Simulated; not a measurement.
Computed with DFT PBE, scalar-relativistic, plane waves, PAW. All cells share a 420 eV cutoff and Γ-centred k meshes spaced about 0.3 Å⁻¹ or finer (0.25 for metals, 2π included). No spin polarisation.

Relaxed forms of InH2F3:

Cell 1. Space group Amm2 (No. 38), orthorhombic, a = 3.384 Å, b = 5.088 Å, c = 11.961 Å. Around In lie 4 F at 2.63 Å and 2 F at 3.13 Å; H on its first site is surrounded by 2 F at 1.15 Å; H on its second site has 1 F at 0.94 Å; around F on a site of symmetry mm2 lies 1 H at 0.94 Å; 1 more site not described.

Cell 2. Space group R-3m (No. 166), trigonal, a = 5.924 Å, c = 7.364 Å. In is surrounded by 6 F at 2.10 Å; H has 1 H at 0.75 Å; F has 2 In at 2.10 Å.

Question: How do gap and energy differ between these forms?

Answer: Gaps on the mesh: 3.83 eV for cell 2, 2.32 eV for cell 1. Lowest in energy is cell 2; cell 1 lies 75 meV/atom higher. The lowest form also has the widest gap. Counting F or H atoms around In (for each partner element, those within 1.25 times its shortest distance or 1.15 times the sum of covalent radii, where it is the nearest in units of that sum or under 1.3; a plus sign parts groups by distance over the sum of covalent radii): cell 1 (Amm2, 17.2 Å³/atom) has In 4+2; cell 2 (R-3m, 12.4 Å³/atom) has In 6 and H–H pairs as short as in free H₂ molecules (shortest 0.75 Å).

Gaps are read on each cell's k mesh and can be smaller between its points; Kohn–Sham gaps at this level usually fall short of measured ones. No dispersion correction is applied, so the spacing and binding between layers, chains or molecules are poorly described (Amm2), and this can change margins and order among such cells. With hydrogen, zero-point motion can shift such differences by 10 meV/atom or more. Cell 2 has imaginary phonons (to 96i cm⁻¹), so it is a saddle point at this level. A kick in its own cell came back all the same. Other cells relaxed within their symmetry can be saddle points. Some candidate types were left out of the draw beforehand, so a known form may be missing.

Wall-clock times, where recorded: PBE cell relaxation (2 runs, 6 atoms), 25 s to 7.5 min each on one thread; PBE phonon run, 6.3 min on 3 threads. They ran on Arm Neoverse N1. Launch command of the longest: `dft run input.yaml --threads 1 --pin off --max-ram 2560MiB --backend cpu --events-out ev --progress --plain --runs-dir out`. Each time covers all that its run computed. The hosts were shared, and the program was a development build.
